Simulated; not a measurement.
Input and command of a calculation (plane waves; scalar-relativistic PAW potentials unless the input names others):

```yaml
crystal:
  lattice:
    - [7.7123971233, 0.0, 0.0]
    - [0.0, 4.2987469867, 0.0]
    - [0.0, 0.0, 10.22737409]
  atoms:
    - { symbol: Ba, position: [0.0126089889, 0.25, 0.1928041681] }
    - { symbol: Ba, position: [0.4873910111, 0.75, 0.6928041681] }
    - { symbol: Ba, position: [0.5126089889, 0.25, 0.3071958319] }
    - { symbol: Ba, position: [0.9873910111, 0.75, 0.8071958319] }
    - { symbol: Al, position: [0.1254048498, 0.25, 0.5505771944] }
    - { symbol: Al, position: [0.3745951502, 0.75, 0.0505771944] }
    - { symbol: Al, position: [0.6254048498, 0.25, 0.9494228056] }
    - { symbol: Al, position: [0.8745951502, 0.75, 0.4494228056] }
    - { symbol: Ge, position: [0.7861124323, 0.25, 0.5734240663] }
    - { symbol: Ge, position: [0.7138875677, 0.75, 0.0734240663] }
    - { symbol: Ge, position: [0.2861124323, 0.25, 0.9265759337] }
    - { symbol: Ge, position: [0.2138875677, 0.75, 0.4265759337] }
basis:
  ecutwfc: 420
kpoints:
  mp_grid: { grid: [6, 10, 4] }
hamiltonian:
  xc: pbe
scf:
  occupations: { method: tetrahedron }
output:
  forces: true
  eigenvalues: true
  stress: true
```

```bash
dft run input.yaml --threads 1 --pin off --max-ram 2560MiB --backend cpu --events-out ev --progress --plain --runs-dir out
```

Abridged log:
```
Warning: output.forces, output.stress, relax.cell or npt_langevin: where a Kohn–Sham band that disperses or a degenerate level is filled in part under the method tetrahedron, the forces or the stress that this run publishes need not agree with its energy (scf.occupations.method in the input reference, under Limitations); prefer a smearing scheme for the forces or the stress
Basis set: ecut = 420 eV, 6641 PW (Γ), exchange–correlation on 108×60×144 points (8 copies of the dense FFT grid, shifted against one another)
Bands: 66, of which v1, the nominal top of the filled ones, is band 54 counted from 1 (53 counted from 0)
Symmetry: 8 space group operations
k-points: 72 of 240
SCF iter   1: F=—  HF=-43133.825296 eV  |F-HF|=—  |Δ(HF+E_count)|=         —  Δρ=1.84e-3  dr2=2.27e-2  ethr=1.77e-3  ⟨swp⟩=8.7  Hψ=21091  notcnv=0  defer=72
SCF iter   2: F=—  HF=-43133.820635 eV  |F-HF|=—  |Δ(HF+E_count)|=   4.66e-3  Δρ=1.22e-3  dr2=1.10e-2  ethr=2.10e-5  ⟨swp⟩=2.6  Hψ=7843  notcnv=0  defer=356
SCF iter   3: F=—  HF=-43133.819518 eV  |F-HF|=—  |Δ(HF+E_count)|=   1.12e-3  Δρ=4.75e-4  dr2=7.37e-4  ethr=1.01e-5  ⟨swp⟩=3.0  Hψ=8937  notcnv=0  defer=356
SCF iter   4: F=—  HF=-43133.818845 eV  |F-HF|=—  |Δ(HF+E_count)|=   6.74e-4  Δρ=1.86e-4  dr2=2.00e-4  ethr=6.82e-7  ⟨swp⟩=2.0  Hψ=8505  notcnv=0  defer=356
SCF iter   5: F=—  HF=-43133.818832 eV  |F-HF|=—  |Δ(HF+E_count)|=   1.26e-5  Δρ=7.13e-5  dr2=3.83e-5  ethr=1.85e-7  ⟨swp⟩=2.3  Hψ=8542  notcnv=0  defer=356
SCF iter   6: F=—  HF=-43133.818711 eV  |F-HF|=—  |Δ(HF+E_count)|=   1.21e-4  Δρ=1.78e-5  dr2=1.63e-6  ethr=3.55e-8  ⟨swp⟩=3.0  Hψ=8921  notcnv=0  defer=356
SCF iter   7: F=—  HF=-43133.818711 eV  |F-HF|=—  |Δ(HF+E_count)|=   2.55e-7  Δρ=4.24e-6  dr2=1.11e-7  ethr=1.51e-9  ⟨swp⟩=3.0  Hψ=8688  notcnv=0  defer=356
SCF iter   8: F=-43133.818711 eV  HF=-43133.818711 eV  |F-HF|=3.07e-9  |Δ(HF+E_count)|=   1.91e-8  Δρ=1.44e-6  dr2=1.37e-8  ethr=9.26e-11  ⟨swp⟩=7.7  Hψ=20735  notcnv=0
SCF 1 converged in 8 iterations: F = -43133.818711 eV  dr2 = 1.37e-8
SCF converged after 8 iterations
Stability not checked: this state was not tested for a lower state beside it, because cold or Methfessel-Paxton smearing, or corrected tetrahedra, fill the levels in a way that the test cannot read (fill_not_monotonic; see scf.lower_state_search)
Free energy (F): -43133.818711 eV
Harris-Foulkes:  -43133.818711 eV  (|F-HF|=3.07e-9)
Internal energy: -43133.817841 eV  (E = F + TS)
E sigma→0 (E₀):  -43133.818711 eV
Entropy (-TS):   -0.000871 eV (-0.073 meV/atom)
Fermi energy:    8.258073 eV
--- Forces (eV/Å), atoms counted from 1 ---
  atom   1  Ba     0.01370827     0.00000000    -0.00443420
  atom   2  Ba    -0.01370827     0.00000000    -0.00443420
  atom   3  Ba     0.01370827     0.00000000     0.00443420
  atom   4  Ba    -0.01370827     0.00000000     0.00443420
  atom   5  Al    -0.01203946     0.00000000     0.00923103
  atom   6  Al     0.01203946     0.00000000     0.00923103
  atom   7  Al    -0.01203946     0.00000000    -0.00923103
  atom   8  Al     0.01203946     0.00000000    -0.00923103
  atom   9  Ge    -0.00564352     0.00000000     0.00768798
  atom  10  Ge     0.00564352     0.00000000     0.00768798
  atom  11  Ge    -0.00564352     0.00000000    -0.00768798
  atom  12  Ge     0.00564352     0.00000000    -0.00768798
--- Stress (GPa, compression-positive) ---
       -0.024157       0.000000       0.000000
        0.000000      -0.018295       0.000000
        0.000000       0.000000       0.059542
  P = ⅓ Tr σ = 0.0057 GPa (0.057 kbar)
```

Apart from outputs, empty bands and the relaxation, which only the reference makes, the input differs from a reference run on usual settings in scf.occupations.width: 0.1 → not typed; scf.occupations.method: "gaussian" → "tetrahedron". The reference, at the same geometry, ended its own course with pressure 0.02 GPa, largest force 0.010 eV/Å, no gap on the mesh. This run converged in 8 SCF iterations with an energy at zero smearing 0.36 meV/atom above the reference's, pressure 0.01 GPa, largest force 0.015 eV/Å, no gap on the mesh.

It took 81 s on 1 thread of Arm Neoverse V2, with other jobs on the host, peak memory 1.2 GiB.